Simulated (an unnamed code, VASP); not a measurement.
# Co (free-standing square Co monolayer, spacing 2.65 A): VASP beside the unnamed code

Aim: how closely do two programs agree when they are given the same cell, functional and k mesh? The cell is taken from a series of runs on this material, whose earlier steps may have relaxed, scaled, displaced or heated it; both programs get it as it stands.

Calculated with the unnamed code; plane waves, with VASP 6.6.1 beside it; PBE.

### 1. Starting point

The cell holds 1 atom: 1 Co. Cell: a = 2.650 Å, b = 2.650 Å, c = 14.000 Å, α = 90.0°, β = 90.0°, γ = 90.0°. As first built, before any earlier steps moved the atoms or strained the cell (in the runner's words): model lattice. Vacuum lies along c.

### 2. The unnamed code: single point, PBE, pair 1

The unnamed code runs on its PAW soft_1 files.

A single point takes one fixed geometry, so differences don't come from the geometry; what else differs is listed under the comparison.

The input, input.yaml:

```yaml
crystal:
  lattice:
    - [2.65, 0.0, 0.0]
    - [0.0, 2.65, 0.0]
    - [0.0, 0.0, 14.0]
  atoms:
    - { symbol: Co, position: [0.0, 0.0, 0.5], spin: 2.0 }
magnetization:
  spin_polarized: true
kpoints:
  mp_grid: { grid: [8, 8, 1] }
hamiltonian:
  xc: pbe
  pseudopotentials: { kind: paw, paw: { folder: soft_1 } }
scf:
  occupations: { method: fermi_dirac, width: 0.1 }
  max_iter: 120
  convergence: { dr2_threshold: 1.0e-08 }
  lower_state_search: "off"
output:
  write_density: true
  write_potential: true
  elf: true
  volumetric_format: npy
```

On the command line:

```bash
$ dft run input.yaml --threads 4 --pin off --max-ram 8192MiB --backend cpu --events-out ev --progress --plain --runs-dir out
```

Numbers of over 12 decimals in the logs are rounded to 6 here.

The log of the run:

```text
Engine: dft, x86_64-unknown-linux-gnu
Pseudopotentials: kind: paw
Pseudopotential: Co, paw, valence charge 17, recommended cutoff 420 eV (normal), soft_1/Co.paw
Functional definition: PBE
  parameter kappa = 0.804
  parameter beta = 0.066725
  exchange = pbe_x(kappa = kappa, mu = beta*pi^2/3)
  correlation = pbe_c(beta = beta)
Crystal: 1 atoms, lattice volume = 98.315 Å³
Basis set: ecut = 420 eV, 1939 PW (Γ)
Bands: 14, of which v1, the nominal top of the filled ones, is band 9 counted from 1 (8 counted from 0)
Symmetry: 16 space group operations
Space group: P4/mmm (ITA 123), of the structure as read, at distance tolerance 4.6e-5 Å
Magnetic group: BNS 123.339 (UNI 999), of the structure as read, at distance tolerance 4.6e-5 Å
k-points: 15 of 64
Non-local potential: Co, projectors of the file, l = 0: 3, l = 1: 2, l = 2: 3, l = 3: 1
PAW form: soft (Blöchl's): semilocal exchange-correlation on the pseudo side does not see the compensation charge
PAW one-centre angular grid: Co, 590 points (default); XC on 64 Gauss nodes
Initial density: superposition of atomic densities (neutral atoms: chi_scale 0, normalization atom)
Starting moments: Σ|m| = 2 μB on 1 of 1 site
Initial wavefunctions: pseudopotential atomic-orbital guess
Functional: x = pbe(κ = 0.804, μ = 0.219515), c = pbe(β = 0.066725)
SCF iter   1: F=—  HF=-5124.253226 eV  |F-HF|=—  |Δ(HF+E_count)|=         —  Δρ=3.86e-2 (↑3.79e-2 ↓3.86e-2)  dr2=4.24e0  dr2_m=2.86e-2  M=1.815 μB ∫|m|=1.827 μB  β_m=0.30  ethr=3.10e-3  ⟨swp⟩=5.6  Hψ=2296  notcnv=0
preconditioner: auto → LDOS  [metal: Δε(μ)=0.018 eV  Ē_g=8.192 eV  σ=0.100 eV  W_gap=0.05  n_scr=8 (ndim 8)  ℏωp=11.2 eV  f_vac=0.694  D(μ)=3.81/eV (n_scr^D=30)]
spin=Collinear: LDOS preconditioning applied to the charge; magnetization (m = ρ↑ − ρ↓) channel mixes plain (no charge-response kernel on spin).
SCF iter   2: F=—  HF=-5123.894826 eV  |F-HF|=—  |Δ(HF+E_count)|=   3.58e-1  Δρ=2.51e-2 (↑2.51e-2 ↓1.15e-2)  dr2=1.23e0  dr2_m=6.34e-2  M=1.986 μB ∫|m|=1.996 μB  β_m=1.00  ethr=3.10e-3  ⟨swp⟩=2.4  Hψ=935  notcnv=0  defer=9
SCF iter   3: F=—  HF=-5123.759820 eV  |F-HF|=—  |Δ(HF+E_count)|=   1.35e-1  Δρ=1.34e-2 (↑1.34e-2 ↓5.00e-3)  dr2=2.60e-1  dr2_m=5.61e-2  M=2.100 μB ∫|m|=2.137 μB  β_m=1.00  ethr=3.10e-3  ⟨swp⟩=2.3  Hψ=581  notcnv=0  defer=9
SCF iter   4: F=—  HF=-5123.713310 eV  |F-HF|=—  |Δ(HF+E_count)|=   4.65e-2  Δρ=5.87e-3 (↑3.74e-3 ↓5.87e-3)  dr2=1.70e-2  dr2_m=1.51e-2  M=2.137 μB ∫|m|=2.216 μB  β_m=1.00  ethr=1.53e-3  ⟨swp⟩=2.8  Hψ=756  notcnv=0  defer=9
SCF iter   5: F=—  HF=-5123.741549 eV  |F-HF|=—  |Δ(HF+E_count)|=   2.82e-2  Δρ=3.51e-3 (↑1.97e-3 ↓3.51e-3)  dr2=1.42e-2  dr2_m=1.77e-3  M=2.143 μB ∫|m|=2.245 μB  β_m=1.00  ethr=1.00e-4  ⟨swp⟩=2.2  Hψ=691  notcnv=0  defer=7
SCF iter   6: F=—  HF=-5123.776400 eV  |F-HF|=—  |Δ(HF+E_count)|=   3.49e-2  Δρ=1.43e-3 (↑3.62e-4 ↓1.43e-3)  dr2=1.37e-3  dr2_m=3.86e-4  M=2.144 μB ∫|m|=2.254 μB  β_m=0.30  ethr=8.37e-5  ⟨swp⟩=2.6  Hψ=716  notcnv=0  defer=7
Mixer restart at iter 6: flushing history
spin-set hold released at iteration 6 (site moments contracting): the magnetisation degrees of freedom join the quasi-Newton model from the next iteration; the mixer history was flushed
SCF iter   7: F=—  HF=-5123.792524 eV  |F-HF|=—  |Δ(HF+E_count)|=   1.61e-2  Δρ=1.66e-3 (↑2.79e-4 ↓1.66e-3)  dr2=1.53e-3  dr2_m=6.20e-4  M=2.146 μB ∫|m|=2.262 μB  β_m=0.65  ethr=8.06e-6  ⟨swp⟩=2.1  Hψ=574  notcnv=0  defer=7
SCF iter   8: F=—  HF=-5123.812057 eV  |F-HF|=—  |Δ(HF+E_count)|=   1.95e-2  Δρ=1.16e-3 (↑6.19e-4 ↓1.16e-3)  dr2=4.47e-4  dr2_m=3.90e-4  M=2.147 μB ∫|m|=2.282 μB  β_m=0.82  ethr=8.06e-6  ⟨swp⟩=2.0  Hψ=823  notcnv=0  defer=7
SCF iter   9: F=—  HF=-5123.813748 eV  |F-HF|=—  |Δ(HF+E_count)|=   1.69e-3  Δρ=1.22e-3 (↑3.85e-4 ↓1.22e-3)  dr2=1.09e-3  dr2_m=2.38e-4  M=2.149 μB ∫|m|=2.288 μB  β_m=0.91  ethr=2.63e-6  ⟨swp⟩=2.1  Hψ=937  notcnv=0  defer=5
SCF iter  10: F=—  HF=-5123.815537 eV  |F-HF|=—  |Δ(HF+E_count)|=   1.79e-3  Δρ=1.05e-3 (↑2.34e-4 ↓1.05e-3)  dr2=8.15e-4  dr2_m=1.79e-4  M=2.147 μB ∫|m|=2.285 μB  β_m=0.96  ethr=2.63e-6  ⟨swp⟩=2.0  Hψ=696  notcnv=0  defer=5
SCF iter  11: F=—  HF=-5123.816438 eV  |F-HF|=—  |Δ(HF+E_count)|=   9.01e-4  Δρ=8.32e-4 (↑3.75e-4 ↓8.32e-4)  dr2=8.42e-4  dr2_m=5.87e-5  M=2.147 μB ∫|m|=2.284 μB  β_m=0.98  ethr=2.63e-6  ⟨swp⟩=2.0  Hψ=658  notcnv=0  defer=5
SCF iter  12: F=—  HF=-5123.816535 eV  |F-HF|=—  |Δ(HF+E_count)|=   9.73e-5  Δρ=2.20e-4 (↑1.35e-4 ↓2.20e-4)  dr2=7.79e-5  dr2_m=1.98e-6  M=2.148 μB ∫|m|=2.285 μB  β_m=0.81  ethr=2.63e-6  ⟨swp⟩=2.1  Hψ=678  notcnv=0  defer=5
SCF iter  13: F=—  HF=-5123.816523 eV  |F-HF|=—  |Δ(HF+E_count)|=   1.23e-5  Δρ=2.99e-5 (↑2.58e-5 ↓2.99e-5)  dr2=1.97e-6  dr2_m=1.45e-8  M=2.149 μB ∫|m|=2.286 μB  β_m=0.78  ethr=4.58e-7  ⟨swp⟩=2.2  Hψ=554  notcnv=0  defer=5
SCF iter  14: F=—  HF=-5123.816527 eV  |F-HF|=—  |Δ(HF+E_count)|=   4.09e-6  Δρ=6.15e-6 (↑1.25e-6 ↓6.15e-6)  dr2=1.35e-8  dr2_m=1.09e-8  M=2.149 μB ∫|m|=2.286 μB  β_m=0.74  ethr=1.16e-8  ⟨swp⟩=2.5  Hψ=585  notcnv=0  defer=6
iter 15 met the thresholds in force, and the SCF goes on: an eigenvalue changes by 1.90 meV, over its tolerance of 0.16 meV (output.eigenvalues, Limitations)
SCF iter  15: F=-5123.816527 eV  HF=-5123.816527 eV  |F-HF|=5.36e-9  |Δ(HF+E_count)|=   5.70e-8  Δρ=7.95e-7 (↑4.67e-7 ↓7.95e-7)  dr2=5.38e-10  dr2_m=2.40e-10  M=2.149 μB ∫|m|=2.286 μB  β_m=0.84  ethr=5.88e-11  ⟨swp⟩=6.0  Hψ=1756  notcnv=0
SCF iter  16: F=-5123.816527 eV  HF=-5123.816527 eV  |F-HF|=1.55e-11  |Δ(HF+E_count)|=   5.80e-9  Δρ=2.21e-7 (↑7.74e-8 ↓2.21e-7)  dr2=5.37e-11  dr2_m=8.11e-12  M=2.149 μB ∫|m|=2.286 μB  ethr=3.16e-12  ⟨swp⟩=2.1  Hψ=1526  notcnv=0
SCF 1 converged in 16 iterations: F = -5123.816527 eV  dr2 = 5.37e-11
  greatest PAW one-centre occupation: 1.002 electrons in one spin orbital (limit 2), on the Co atom at site 0 (counted from 0), in its partial waves of l = 1
WARN: The output density's exchange-correlation potential varies sharply where the density is thin. Do not read a vacuum level from v_tot or v_xc, or from such a field of the output density. On a cell that repeats whose density bears no net charge and no dipole along the vacuum's axis use v_es (v_loc + v_h of the components); under efield.dipole_correction with no amplitude use v_es + v_field, which holds any externa [...]
SCF converged after 16 iterations
an eigenvalue changed by more than its tolerance at an iteration that met the thresholds in force, so the SCF went on 1 time: the last check found none over its tolerance
Magnetization: 2.1486 μB (9.5743 up, 7.4257 down)
Absolute magnetization: 2.2859 μB (∫|ρ↑−ρ↓|, with the PAW one-centre terms)
Spin contamination: 0.0461 ħ² per cell (⟨S²⟩ above its minimum at these occupations)
Per-site moments (μB) at R_I (Å): [(2.170535, 1.093125)]
Free energy (F): -5123.816527 eV
Harris-Foulkes:  -5123.816527 eV  (|F-HF|=1.55e-11)
Internal energy: -5123.741748 eV  (E = F + TS)
E sigma→0 (E₀):  -5123.779138 eV
Entropy (-TS):   -0.074779 eV (-74.779 meV/atom)
Fermi energy:    -1.805806 eV
--- Per-component energies (eV) ---
  E_band       = -585.449927
  E_kinetic    = 285.413959
  E_local      = -10296.987806  (includes V_loc(G=0)·N_el)
  E_nonlocal   = 439.348537
  E_hartree    = 4829.704698
  E_xc         = -87.245972
  E_vxc        = -111.836765  (∫ρ·V_xc dr)
  E_paw        = -1575.480433  (= ΣΔE_a)
  E_vpaw       = -560.797813  (= ΣTr[D̂ρ^β])
  E_aug_tail   = -0.000026  (compensation charges beyond the density's cutoff)
  E_ewald      = 1281.505295
  E_smearing   = -0.074779  (= −TS)
  E_closure    = -0.000000  (closes the sum)
  Σ components = -5123.816527   (vs F -5123.816527, Δ=0.00e0)
--- Band table (eV; the first three rows and the last of 30) ---
  k-point 0 ↑: bands = [... 5 lower, -4.8038, -4.5864, -3.4317, -3.4317, -3.3915, -0.9657, 2.2681, 3.3936, ... 1 higher]
  k-point 1 ↑: bands = [... 5 lower, -4.6843, -4.5137, -3.6602, -3.4780, -3.4194, -0.4946, 2.5935, 3.7415, ... 1 higher]
  k-point 2 ↑: bands = [... 5 lower, -4.3537, -4.1069, -4.0743, -3.6806, -3.3899, 0.6924, 3.5701, 4.7680, ... 1 higher]
  k-point 14 ↓: bands = [... 5 lower, -2.5226, -2.5226, -1.1177, -0.6366, 4.0005, 4.0005, 7.8688, 8.5656, ... 1 higher]
```

Wall time 1.6 s (4 threads of Intel Xeon 6975P-C (Granite Rapids), shared host); peak memory 0.37 GiB.

The column dr2 measures how far the density is from self-consistency, as an energy; F and HF (Harris–Foulkes) agree once it is small.

### 3. VASP: single point, PBE, pair 1

The same cell, functional, mesh and smearing now go to VASP, with its own data sets.

Lines of VASP's logs that name or quote its potential files are left out.

The input, INCAR:

```
SYSTEM = Co
PREC = Accurate
ENCUT = 520
EDIFF = 1E-06
NELM = 200
ISMEAR = -1
SIGMA = 0.1
LREAL = .FALSE.
ALGO = Normal
GGA = PE
NBANDS = 13
ISPIN = 2
MAGMOM = 2.17
LASPH = .TRUE.
LMAXMIX = 4
LORBIT = 11
LWAVE = .FALSE.
LCHARG = .FALSE.
ISIF = 2
GGA_COMPAT = .FALSE.
```

The input, POSCAR:

```
Co
1.0
    2.6500000000      0.0000000000      0.0000000000
    0.0000000000      2.6500000000      0.0000000000
    0.0000000000      0.0000000000     14.0000000000
Co
1
Direct
    0.0000000000      0.0000000000      0.5000000000
```

The input, KPOINTS:

```
Automatic mesh
0
Gamma
8 8 1
0 0 0
```

The projector-augmented-wave data sets are Co (PBE family, release 64).

On the command line:

```bash
$ mpirun -np 1 vasp_std
```

The log of the run:

```text
[banner, memory and clock lines left out]
running    1 mpi-ranks, on    1 nodes
 distrk:  each k-point on    1 cores,    1 groups
 distr:  one band on    1 cores,    1 groups

 POSCAR found type information on POSCAR Co
 POSCAR found :  1 types and       1 ions
 LDA part: xc-table for (Slater+PW92), standard interpolation
 POSCAR, INCAR and KPOINTS ok, starting setup
 FFT: planning ... GRIDC
 FFT: planning ... GRID_SOFT
 FFT: planning ... GRID
 WAVECAR not read
 entering main loop
       N       E                     dE             d eps       ncg     rms          rms(c)
DAV:   1     0.369382755184E+02    0.36938E+02   -0.29582E+03   780   0.488E+02
DAV:   2    -0.402417642021E+01   -0.40962E+02   -0.37714E+02   845   0.115E+02
DAV:   3    -0.516351795930E+01   -0.11393E+01   -0.11365E+01   985   0.236E+01
DAV:   4    -0.517800578731E+01   -0.14488E-01   -0.14486E-01  1027   0.287E+00
DAV:   5    -0.517827277899E+01   -0.26699E-03   -0.26698E-03   985   0.296E-01    0.797E+00
DAV:   6    -0.537651412568E+01   -0.19824E+00   -0.16078E+01   930   0.427E+01    0.104E+01
DAV:   7    -0.472948135394E+01    0.64703E+00   -0.32069E+00   873   0.183E+01    0.197E+00
DAV:   8    -0.471915994983E+01    0.10321E-01   -0.14748E-01   855   0.305E+00    0.105E+00
DAV:   9    -0.471291132846E+01    0.62486E-02   -0.18387E-02   840   0.107E+00    0.462E-01
DAV:  10    -0.471217775038E+01    0.73358E-03   -0.10929E-02   830   0.879E-01    0.266E-01
DAV:  11    -0.471142400862E+01    0.75374E-03   -0.36809E-03   820   0.608E-01    0.816E-02
DAV:  12    -0.471134900885E+01    0.75000E-04   -0.19843E-04   870   0.761E-02    0.456E-02
DAV:  13    -0.471126449251E+01    0.84516E-04   -0.98795E-05   830   0.895E-02    0.241E-02
DAV:  14    -0.471116980610E+01    0.94686E-04   -0.97538E-05   830   0.940E-02    0.252E-02
DAV:  15    -0.471115486840E+01    0.14938E-04   -0.56641E-05   805   0.338E-02    0.128E-02
DAV:  16    -0.471119168302E+01   -0.36815E-04   -0.25303E-05   815   0.362E-02    0.800E-03
DAV:  17    -0.471122141043E+01   -0.29727E-04   -0.10079E-05   810   0.247E-02    0.712E-03
DAV:  18    -0.471127324523E+01   -0.51835E-04   -0.52461E-06   825   0.163E-02    0.407E-03
DAV:  19    -0.471132408199E+01   -0.50837E-04   -0.16126E-06   820   0.754E-03    0.217E-03
DAV:  20    -0.471134003046E+01   -0.15948E-04   -0.49261E-07   810   0.460E-03    0.169E-03
DAV:  21    -0.471136254575E+01   -0.22515E-04   -0.62590E-07   820   0.448E-03    0.121E-03
DAV:  22    -0.471137404570E+01   -0.11500E-04   -0.45382E-07   820   0.258E-03    0.267E-04
DAV:  23    -0.471137559977E+01   -0.15541E-05   -0.33771E-08   815   0.767E-04    0.187E-04
DAV:  24    -0.471137619004E+01   -0.59027E-06   -0.10697E-08   801   0.500E-04
   1 F= -.47113762E+01 E0= -.46720222E+01  d E =-.787080E-01  mag=     2.1433
```

(Continued in part 2 of 2.)

[Lines on the potential files, build, host, timing and source positions are cut from VASP's logs without a mark.]

[Logs are printed without paths, hosts, clocks, repeated set-up lines and the standing remarks that a program may print on its own settings, such as how far it seeks lower states.]

[Hosts, paths, dates, database ids (printed as entryN), source tags and the programs' standing remarks are cut or masked in the printed files.]

[VASP runs that did not converge can be left out without a line of their own.]
